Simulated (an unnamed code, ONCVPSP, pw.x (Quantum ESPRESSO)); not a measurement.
## Ta: does the ONCV potential hold in the solid?

```json
{
  "Element": "tantalum",
  "Generator": "ONCVPSP 4.0.1.1 (patched build)",
  "Type": "optimised norm-conserving Vanderbilt (ONCV)",
  "Functional": "PBEsol",
  "Relativity": "scalar-relativistic",
  "Frozen core": "[Kr] 4d10 4f14",
  "Valence charge": "13",
  "Reference configuration": "5s2 5p6 5d3 6s1 (charge +1)",
  "Partial waves": "5s+6s: rc 1.70 bohr, ncon 3, nbas 6, qcut 6.1 1/bohr, 2 projectors; 5p: rc 1.55 bohr, ncon 4, nbas 7, qcut 11.3 1/bohr, 2 projectors, debl 0.9 Ha; 5d: rc 2.45 bohr, ncon 4, nbas 9, qcut 6 1/bohr, 2 projectors, debl 1.9 Ha",
  "Local potential": "polynomial inside 1.10 bohr (lpopt 5, dvloc0 1 Ha)",
  "Core correction": "Teter function, fcfact 3.75, rcfact 1.2"
}
```

In the p channel the program set the typed energies aside and used -1.715, 0.250 Ha.

Crystal test: fcc Ta in pw.x 7.5, no spin, 14³ k-points, Fermi–Dirac smearing 0.01 Ry, cutoffs 105/420 Ry. The reference is all-electron LAPW (unnamed code) with the same functional, mesh and smearing; V0 and B0 come from Birch–Murnaghan fits to the pressures at five volumes. Errors are pseudo minus all-electron; Δ is the rms difference of the E(V) curves that follow from these fits, minima aligned, over ±6 % about the mean V0. Mesh and smearing are coarse, so the numbers serve the comparison and aren't converged zero-temperature values; the lattice is a test structure that the element need not adopt.

```json
{"V (Å³/atom)": "17.367", "P all-electron (GPa)": "10.42", "P pseudo (GPa)": "-158.61"}
{"V (Å³/atom)": "17.824", "P all-electron (GPa)": "4.57", "P pseudo (GPa)": "-154.07"}
{"V (Å³/atom)": "18.281", "P all-electron (GPa)": "-0.64", "P pseudo (GPa)": "-149.74"}
{"V (Å³/atom)": "18.738", "P all-electron (GPa)": "-5.27", "P pseudo (GPa)": "-144.04"}
{"V (Å³/atom)": "19.195", "P all-electron (GPa)": "-9.40", "P pseudo (GPa)": "-138.63"}
```

All-electron: a0 = 4.177 Å (V0 = 18.22 Å³/atom), B0 = 198.7 GPa.

Pseudopotential: converged, but broken (pressure over 100 GPa off). The pressure does not cross zero within the volumes sampled, so no fit is given. The pseudo pressure rises with volume over the whole range, a mechanical instability. Note: ghosts flagged at negative energy: d at -1242.6 eV; GHOST(+) flagged for s at 61.9 eV. A true bound ghost makes a file unfit for plane-wave use. A pressure error of this size marks a broken potential; the numbers have no physical meaning.

**Question.** At the middle volume, how do free energy and pressure move when the wave cutoff is lowered (ecutrho kept at four times it)?

**Answer.**

```
cutoff (Ry)  shift of F (meV/atom)  shift of P (GPa)
         47             +2981083.8         -98266.46
         63              +454159.2         -15746.58
         84               +76278.3          -4016.89
```

The run at the middle volume (104 k-points, 9 iterations) took about 94 s on one core of a shared host (Neoverse-N1, 64 threads, 124 GiB, load 54).
